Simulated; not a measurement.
## 5 guesses for Mo2W3 and where they end

Computed with DFT PBE, scalar-relativistic, plane waves, PAW. All cells share a 420 eV cutoff and Γ-centred k meshes spaced about 0.3 Å⁻¹ or finer (0.25 for metals, 2π included). No spin polarisation in the final relaxations.

Each guess was relaxed in cell and atoms at zero pressure, within the symmetry of its start. These are static total energies at zero pressure. Coordination counts all near atoms (those within 1.25 times the shortest distance at each site; a plus sign parts nearer from farther groups).

```csv
guess,made from,start group,V start (Å³/atom),end group,V end (Å³/atom),coordination at the end,gap on mesh (eV),E over the lowest end (meV/atom)
1,a cell proposed by chemical analogy,R-3m,16.4,R-3m,16.0,"Mo 8+6, W 8+6",0,1
2,a cell proposed by chemical analogy,Fmmm,16.4,?,?,?,?,?
3,a cell proposed by chemical analogy,P4/m,16.4,P4/m,16.0,"Mo 8+6, W 8+6",0,0
4,a cell proposed by chemical analogy,I4/mmm,16.4,I4/mmm,16.0,"Mo 8+6, W 8+6",0,0
5,a cell proposed by chemical analogy,I4/mmm,16.4,I4/mmm,16.0,"Mo 8+6, W 8+6",0,5
```

Guess 2 as it starts:

```cif
data_structure
_symmetry_space_group_name_H-M 'Fmmm'
_symmetry_Int_Tables_number 69
_cell_length_a 3.2000
_cell_length_b 4.5250
_cell_length_c 22.6270
_cell_angle_alpha 90.000
_cell_angle_beta 90.000
_cell_angle_gamma 90.000
_cell_volume 327.64
loop_
_atom_site_label
_atom_site_type_symbol
_atom_site_symmetry_multiplicity
_atom_site_Wyckoff_symbol
_atom_site_fract_x
_atom_site_fract_y
_atom_site_fract_z
_atom_site_occupancy
Mo1 Mo 8 i 0.00000 0.00000 0.40000 1
W1 W 8 i 0.50000 0.00000 0.30000 1
W2 W 4 a 0.00000 0.00000 0.00000 1
```

Question: Predict the end of this guess and its energy over the lowest end.

Answer: It ends in Mo and W ordered on bcc sites, space group Fmmm (No. 69), with a = 3.174 Å, b = 4.486 Å, c = 22.467 Å, 16.0 Å³/atom and no gap; its coordination is Mo 8+6, W 8+6. It lies 1 meV/atom over the lowest end, within the noise of guess 4 and within the noise of guess 1. Counting all near atoms, this end and the lowest (guess 3) both have Mo 8+6, W 8+6.

```
Mo W
1.0
     0.00000    2.24284   11.23336
     1.58693    0.00000   11.23336
     1.58693    2.24284    0.00000
Mo W
2 3
Direct
  0.40016 0.40016 0.59984
  0.59984 0.59984 0.40016
  0.80014 0.80014 0.19986
  0.00000 0.00000 0.00000
  0.19986 0.19986 0.80014
```

Energies over the elements count from the elements' standard structures at the same level, with no fitted energy shifts.

Question: Is the lowest end bound against the elements?

Answer: Too close to call: its formation energy is 0.00 eV/atom. The formation energy is too near zero to say whether this cell lies below the elements.

For metals, differences of a few meV/atom aren't resolved. Spin–orbit coupling, which can matter for W, is left out. Cells relaxed within their symmetry can be saddle points. A lower structure may well exist outside this small set. Some types were kept out of the candidates beforehand, so the set may lack a known form.

Run times: 10 of the runs behind this (PBE cell relaxation; inputs of 5 to 10 atoms) needed 24 s to 9.2 min of wall time each (median 3 min), on one thread of Intel Xeon at 2.5 GHz (Skylake/Cascade Lake). Launch command: `dft run input.yaml --threads 1 --pin off --max-ram 2560MiB --backend cpu --events-out ev --progress --plain --runs-dir out`. The hosts were shared, so the times are rough. The program was a development build.
